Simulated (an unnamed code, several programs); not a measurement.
Fluorite ZnF₂, relaxed with r2SCAN in the unnamed code (plane waves, PAW): space group Fm-3m (No. 225), cubic; conventional cell a = 4.985 Å, 10.33 Å³ an atom. Zn has 8 F at 2.16 Å; F has 4 Zn at 2.16 Å. The cell was then scaled with its shape and fractional coordinates held. No spin polarisation and no zero-point or thermal motion; the cell was built from a prototype and may be hypothetical.

```csv
V (Å³/atom),E (meV/atom)
9.706,18.12
10.015,4.28
10.325,0.00
10.945,14.35
```

Question: Pass a cubic E = c₀ + c₁u + c₂u² + c₃u³, with u = V − 10.248 Å³, through these points.

Answer: c₀ = 0.25, c₁ = -6.553, c₂ = 44.239, c₃ = -8.3299 (meV and Å³).

Question: Where is the minimum, and what bulk modulus follows?

Answer: dE/du = 0 at u = +0.076, so V₀ = 10.32 Å³. B = V₀ d²E/dV² = 10.32 × (2c₂ + 6c₃u) = 10.32 × 84.696 = 874 meV/Å³, and 1 meV/Å³ is 0.16022 GPa: 140 GPa. A third-order Birch-Murnaghan fit to all five points gives 10.33 Å³ and 139 GPa.

Question: Predict the energy and the pressure at the withheld volume, 10.635 Å³.

Answer: With u = +0.387: E ≈ 3.86 meV and P = −dE/dV ≈ -3.84 GPa. The run gives 3.76 meV and, from its stress, -3.82 GPa.

Timing: 5 of the runs behind this (r2SCAN single point; inputs of 3 atoms) took 1.7 to 1.9 s of wall time each (median 1.8 s), on 2 threads of Arm Neoverse V1. Launch command: `dft run input.yaml --threads 2 --pin off --max-ram 2764MiB --backend cpu --events-out ev --progress --plain --runs-dir out`. The hosts were shared with other jobs. The unnamed code was a development build.
